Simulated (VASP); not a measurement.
# BH: screened Coulomb integrals of an active space by constrained RPA

BH, molecule in box, 2 atoms in the cell. PBE, constrained RPA for the effective Coulomb interaction; PAW potentials B_GW, H_GW (PBE set).

Room added around the molecule (Å): 8; Target states: HOMO-1 to LUMO+1; Empty bands asked for: 177; Cutoff of the response function (eV): 80.

## Input

INCAR.step1:
```
SYSTEM = BH
ALGO = Normal
EDIFF = 1E-7
ENCUT = 420
GGA = PE
ISMEAR = -1
LASPH = .TRUE.
LCHARG = .FALSE.
LWAVE = .TRUE.
NELM = 150
PREC = Accurate
SIGMA = 0.02
```

INCAR.step2, as INCAR.step1 but for:
```
- NELM = 150
+ LOPTICS = .TRUE.
+ NBANDS = 179
+ NELM = 40
+ NELMIN = 12
```

INCAR.step3:
```
ENCUT = 420
PREC = Accurate
ISMEAR = -1
SIGMA = 0.02
LASPH = T
GGA = PE
ALGO = CRPA
NBANDS = 180
ENCUTGW = 80
PRECFOCK = Fast
LOCALIZED_BASIS = BLOCH
LWAVE = F
LCHARG = F
NCRPA_BANDS = 1 2 3 4
NTARGET_STATES = 1 2 3 4
```

KPOINTS:
```
k-points
0
Gamma
  1 1 1
```

POSCAR:
```
BH
1.0
    8.0000000000      0.0000000000      0.0000000000
    0.0000000000      8.0000000000      0.0000000000
    0.0000000000      0.0000000000      9.2300000000
B H
1 1
Direct
    0.5000000000      0.5000000000      0.4332394400
    0.5000000000      0.5000000000      0.5667605600
```

Commands (each step's output is kept before the next begins):
```
cat potpaw_PBE.64/B_GW/POTCAR potpaw_PBE.64/H_GW/POTCAR > POTCAR
cp INCAR.step1 INCAR
mpirun -np 4 vasp_std > vasp.out
cp INCAR.step2 INCAR
mpirun -np 4 vasp_std > vasp.out
cp INCAR.step3 INCAR
mpirun -np 4 vasp_std > vasp.out
```

## Result

- Screened Coulomb integral, mean over all pairs of target states (eV): 9.36
- Bare Coulomb integral, mean over all pairs (eV): 11.44

Target levels:

| Band | Energy (eV) | Occupation |
|---|---|---|
| 1 | -11.75 | 1.00 |
| 2 | -5.34 | 1.00 |
| 3 | -3.29 | 0.00 |
| 4 | -3.29 | 0.00 |

Screened density-density integrals (eV):

| Band | 1 | 2 | 3 | 4 |
|---|---|---|---|---|
| 1 | 12.19 | 9.07 | 9.35 | 9.35 |
| 2 | 9.07 | 9.87 | 8.81 | 8.81 |
| 3 | 9.35 | 8.81 | 9.31 | 9.14 |
| 4 | 9.35 | 8.81 | 9.14 | 9.31 |

Screened exchange integrals (eV):

| Band | 1 | 2 | 3 | 4 |
|---|---|---|---|---|
| 1 | 12.19 | 1.15 | 1.23 | 1.23 |
| 2 | 1.15 | 9.87 | 0.89 | 0.89 |
| 3 | 1.23 | 0.89 | 9.31 | 0.91 |
| 4 | 1.23 | 0.89 | 0.91 | 9.31 |

Bare density-density integrals (eV):

| Band | 1 | 2 | 3 | 4 |
|---|---|---|---|---|
| 1 | 15.34 | 10.91 | 11.33 | 11.33 |
| 2 | 10.91 | 12.40 | 10.81 | 10.81 |
| 3 | 11.33 | 10.81 | 11.34 | 11.15 |
| 4 | 11.33 | 10.81 | 11.15 | 11.34 |

Limits: bands 3 and 4 have equal energies, and equal levels are mixed arbitrarily, so single integrals with them aren't fixed.

VASP 6.6.1 took 39 s on 4 cores (Intel Xeon Platinum 8259CL @ 2.50GHz (Skylake/Cascade Lake)), a shared host.
